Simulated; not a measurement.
# SnSO4: 33S NMR of the central transition

Cell: a structure deposited in the COD whose atoms were relaxed with PBE, the cell held.

Space group Pnma (No. 62); a = 8.7990, b = 5.3190, c = 7.1150 Å.

```csv
site,Wyckoff,site symmetry,x,y,z
Sn,4c,.m.,0.2144,0.2500,0.2159
S,4c,.m.,0.0724,0.2500,0.6826
O9,4c,.m.,0.9192,0.2500,0.6002
O13,4c,.m.,0.1981,0.2500,0.5385
O17,8d,1,0.0937,0.0200,0.8033
```

One atom of each set is listed.

All values are calculated (DFT, r2SCAN, plane waves and PAW, scalar-relativistic, 500 eV cutoff, Γ-centred 3×5×4 k-points, Fermi–Dirac smearing 0.02 eV), not measured.

33S has I = 3/2 and Q = -69.40 mb (Pyykkö 2018); at 16.4 T its Larmor frequency is ν₀ = 53.7 MHz. Only the quadrupole interaction is simulated: positions count from each site's isotropic chemical shift, and shift anisotropy, dipolar and J coupling are left out.

Q: What does the 33S spectrum (static powder) show for each site?

A: 

| site | first shell | C_Q (MHz) | η | P_Q (MHz) | δ_QIS (ppm) | breadth (kHz) |
| --- | --- | --- | --- | --- | --- | --- |
| S | 4 O at 1.47–1.51 Å | 3.20 | 0.71 | 3.45 | -104 | 40.7 |

δ_QIS = −(ν_Q²/30ν₀²)[I(I+1) − 3/4](1 + η²/3) × 10⁶ ppm with ν_Q = 3|C_Q|/[2I(2I−1)]; it falls as 1/B₀² in ppm, and the breadth as 1/B₀ in kHz.

The largest force is 0.7 eV/Å, so the atoms aren't at the calculated equilibrium and relaxing them would move these values.

The run behind this (24 atoms in its input) needed 2.3 min of wall time on one thread of Arm Neoverse V2. Launch command: `dft run input.yaml --threads 1 --pin off --max-ram 3072MiB --backend cpu --events-out ev --progress --plain --runs-dir out`. The host was shared, so the time is rough. The program was a development build.
